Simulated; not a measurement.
The cell is AlIn3N4 as one 8-atom ordering (P3m1) on the wurtzite lattice; cell and atoms were relaxed with r2SCAN. Space group P3m1 (No. 156), trigonal; a = 3.430 Å, c = 11.209 Å in the conventional setting, 14.27 Å³ an atom. Al is surrounded by 4 N at 1.86–2.05 Å; In is surrounded by 4 N at 2.13–2.16 Å; In is surrounded by 4 N at 2.12–2.16 Å; In is surrounded by 4 N at 2.13–2.19 Å; N is surrounded by 1 Al at 1.86 Å and 3 In at 2.12 Å; N is surrounded by 4 In at 2.13–2.16 Å; N is surrounded by 3 Al at 2.05 Å and 1 In at 2.19 Å.

```
Al In N
1.0
     3.42967    0.00000    0.00000
    -1.71483    2.97018    0.00000
     0.00000    0.00000   11.20864
Al In N
1 3 4
Direct
  0.33333 0.66667 0.00285
  0.33333 0.66667 0.49951
  0.66667 0.33333 0.23788
  0.66667 0.33333 0.76163
  0.33333 0.66667 0.16908
  0.33333 0.66667 0.69184
  0.66667 0.33333 0.43018
  0.66667 0.33333 0.95703
```

3 runs of the program on this cell differ in the functional (and in the settings that go with it). Levels are in eV from each run's valence top; v1 is the last filled band, c1 the first empty one.

Run A, mean stress 0.0 GPa (compression positive):
```
point     v5     v3     v1    c1    c2    c3
    Γ  -0.39  -0.36   0.00  0.59  3.09  3.41
    M  -1.96  -1.64  -0.90  3.81  3.95  4.88
    K  -2.70  -2.30  -1.21  4.94  5.55  5.74
```

Run B, mean stress -1.2 GPa (compression positive):
```
point     v5     v3     v1    c1    c2    c3
    Γ  -0.42  -0.35   0.00  1.26  3.87  4.15
    M  -2.05  -1.75  -0.96  4.49  4.64  5.57
    K  -2.88  -2.45  -1.25  5.60  6.28  6.54
```

Run C, mean stress +4.0 GPa (compression positive):
```
point     v5     v3     v1    c1    c2    c3
    Γ  -0.39  -0.35   0.00  0.28  2.72  2.98
    M  -1.93  -1.60  -0.88  3.36  3.53  4.39
    K  -2.64  -2.24  -1.18  4.56  5.03  5.21
```

Task: Match the runs to PBE, r2SCAN, HSE06.

Result: A is r2SCAN, B is HSE06, C is PBE. In order of the gap: PBE 0.28, r2SCAN 0.59, HSE06 1.26 eV. The stress vanishes for r2SCAN, which relaxed the cell.

Simulation only: spin-unpolarised, and no claim that this is the phase found in nature.

No spin-orbit coupling is included; it can move band edges with weight on the heavy atoms by tenths of an eV.

The program warns that its thresholds are loose for a hybrid's stress.

The meshes of the hybrids are coarse, so their gaps aren't converged to the digits shown.

Wall-clock times with 8 atoms in the input: PBE band structure, 12 s on 2 threads; r2SCAN single point, 17 s on 2 threads; PBE relaxation, 51 s on 2 threads; r2SCAN relaxation, 68 s on 2 threads; HSE06 single point, 1.7 min on one NVIDIA H100 GPU, with 2 threads. They ran on 2 threads of AMD EPYC 7R13 (Zen 3), plus one NVIDIA H100 GPU for one of the runs. This isn't a like-for-like benchmark. The hosts were shared with other jobs. The program was a development build.
